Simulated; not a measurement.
# Zn6O: from a guess to a relaxed structure

Computed with DFT PBE, scalar-relativistic, plane waves, PAW. Cutoff 420 eV, Gaussian smearing, Γ-centred meshes. Cell and atoms relax first on a coarse mesh, the cell is then made exact in the group found at 0.06 to 0.08 Å, and last on a converged mesh; the steps can't lower the symmetry of their start. No spin polarisation.

This trial cell of Zn6O was written down by chemical analogy (P-31c, No. 163). Its size is a guess.

```cif
data_structure
_symmetry_space_group_name_H-M 'P-31c'
_symmetry_Int_Tables_number 163
_cell_length_a 4.7000
_cell_length_b 4.7000
_cell_length_c 9.6600
_cell_angle_alpha 90.000
_cell_angle_beta 90.000
_cell_angle_gamma 120.000
_cell_volume 184.80
loop_
_atom_site_label
_atom_site_type_symbol
_atom_site_symmetry_multiplicity
_atom_site_Wyckoff_symbol
_atom_site_fract_x
_atom_site_fract_y
_atom_site_fract_z
_atom_site_occupancy
Zn1 Zn 12 i 0.00000 0.66670 0.37500 1
O1 O 2 c 0.33333 0.66667 0.25000 1
```

Energies over the elements count from the elements' standard structures at the same level (O₂ as a molecule), with no fitted energy shifts.

**Question.** What does it relax into?

**Answer.** The symmetry stays P-31c (No. 163). The volume per atom grows by 9.1 %, from 13.2 to 14.4 Å³. The shortest distance goes from 1.98 Å (Zn–O) to 2.18 Å (Zn–O). The ratio c/a of the conventional cell changes by a factor of 0.87. Conventional cell: a = 5.077 Å, c = 9.030 Å. Zn has 1 O at 2.18 Å and 12 Zn at 2.70–3.17 Å; O is surrounded by 6 Zn at 2.18 Å.

```cif
data_structure
_symmetry_space_group_name_H-M 'P-31c'
_symmetry_Int_Tables_number 163
_cell_length_a 5.0774
_cell_length_b 5.0774
_cell_length_c 9.0297
_cell_angle_alpha 90.000
_cell_angle_beta 90.000
_cell_angle_gamma 120.000
_cell_volume 201.60
loop_
_atom_site_label
_atom_site_type_symbol
_atom_site_symmetry_multiplicity
_atom_site_Wyckoff_symbol
_atom_site_fract_x
_atom_site_fract_y
_atom_site_fract_z
_atom_site_occupancy
Zn1 Zn 12 i 0.97124 0.66227 0.38146 1
O1 O 2 c 0.33333 0.66667 0.25000 1
```

**Question.** How does it come out in energy, and is it a metal?

**Answer.** The energy over the elements is −0.19 eV/atom and the gap on the 6×6×4 mesh of the 14-atom cell is 0 eV (a metal).

The last run used Gaussian smearing of 0.10 eV. A structure relaxed within its symmetry needn't be a true minimum. Another cell of the same search, in P3m1, lies 100 meV/atom lower, so this cell isn't the stable form at this level.

Wall times, where recorded: PBE single point (2 runs, 14 atoms), 63 to 64 s each; PBE cell relaxation (3 runs, 7 to 14 atoms), 67 s to 3.9 min each. They ran on one thread of Arm Neoverse V2. Launch command: `dft run input.yaml --threads 1 --pin off --max-ram 2560MiB --backend cpu --events-out ev --progress --plain --runs-dir out`. This isn't a like-for-like benchmark. The hosts were shared with other jobs. The program was a development build.
